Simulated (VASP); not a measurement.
Input of a VASP 6.6.1 run:

Contents of INCAR:

```
SYSTEM = PtSe2
  PREC = Accurate
  ENCUT = 520
  EDIFF = 1E-6
  ISMEAR = 0
  SIGMA = 0.03
  LREAL = .FALSE.
  LASPH = .TRUE.
  NELM = 80
  ALGO = Fast
  ISIF = 2
  LWAVE = .FALSE.
  LCHARG = .FALSE.
  LMAXMIX = 4
  LDIPOL = .TRUE.
  IDIPOL = 3
  DIPOL = 0.5 0.5 0.500
  GGA = PE
  IVDW = 12
  NBANDS = 18
  LVHAR = .TRUE.
  LVACPOTAV = .TRUE.
  KPAR = 4
```

KPOINTS

```
Automatic mesh
0
G
  9 9 1
  0 0 0
```

Contents of POSCAR:

```
PtSe2                                   
1.0
    3.5855193912     -0.0000000000      0.0000000000
   -1.7927596956      3.1051508782      0.0000000000
    0.0000000000      0.0000000000     21.1145639800
  Pt              Se            
     1     2
Direct
     0.0000000000000000    0.0000000000000000    0.5000000000000000
     0.3333333300000021    0.6666666699999979    0.5706010946793301
     0.3333333300000021    0.6666666699999979    0.4293989053206699
```

KPOINTS_OPT

```
explicit points
3
Reciprocal
 0.0000000000  0.0000000000  0.0000000000 1
 0.5000000000  0.0000000000  0.0000000000 1
 0.3333333300  0.3333333300  0.0000000000 1
```

Potentials or basis: VASP PAW PBE potentials, release 64 (Pt, Se).

Launch:

```console
$ cat potpaw_PBE.64/Pt/POTCAR potpaw_PBE.64/Se/POTCAR > POTCAR
$ mpirun -np 4 vasp_std > vasp.out
```

(1) Estimate the band gap along the path.

(2) Predict the dispersion energy per atom.

(3) Predict the work function of the upper face.

## Answers

(1) none (metal or under the smearing width).

(2) -0.309 eV.

(3) 4.76 eV.

Caveat: spin-orbit coupling is left out, which moves the levels of the heavy elements.

Cost: the PBE+D3(BJ) band structure behind this (3 atoms in its input) needed 34 s of wall time on 4 MPI ranks of AMD EPYC 7R43 (Zen 3). The host was shared with other jobs.
